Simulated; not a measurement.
Level of theory: DFT PBE, scalar-relativistic, plane waves, PAW. Settings: cutoff 420 eV, Γ-centred meshes spaced at most about 0.3 Å⁻¹, and about 0.25 Å⁻¹ or finer for metals (2π included), Gaussian smearing. No spin polarisation.

All energies are static (0 K, no zero-point motion).

Question: Which of these relaxed structures of Sn2Ge3 is the lowest in energy?
A. Space group P4/mmm (No. 123), tetragonal, a = 4.206 Å, c = 7.077 Å. Sn has 4 Sn at 2.97 Å and 4 Ge at 3.11 Å; Ge on a site of symmetry 4mm has 1 Ge at 2.51 Å, 4 Sn at 3.11 Å and 4 Ge at 3.23 Å; Ge on a site of symmetry 4/mmm is surrounded by 8 Ge at 3.23 Å.
B. Space group P4mm (No. 99), tetragonal, a = 4.231 Å, c = 7.171 Å. Sn has 1 Ge at 2.85 Å, 4 Sn at 2.99 Å and 2 Ge at 3.37 Å; Ge on a site of symmetry 2mm is surrounded by 2 Ge at 2.71 Å, 1 Sn at 2.85 Å and 4 Ge at 2.99 Å; Ge on a site of symmetry 4mm is surrounded by 4 Ge at 2.71 Å and 4 Sn at 3.37 Å.

Answer: B. The other, A, lies 151 meV/atom higher. Counting Ge atoms around Sn (those within 1.25 times the shortest such distance or 1.15 times the sum of covalent radii; a plus sign parts nearer from farther groups; the shortest distance is added where it is long for a bond): B has Sn 1+2; A has Sn 4 from 3.1 Å. Both come from invented guesses. The lowest form computed isn't among them: it has the tetradymite type, space group R-3m (No. 166), 23.7 Å³/atom and lies 87 meV/atom below the best shown. Even the lowest of the cells shown lies +0.25 eV/atom against the elements.

Cells relaxed within their symmetry can be saddle points. Some types were kept out of the candidates beforehand, so the set may lack a known form.
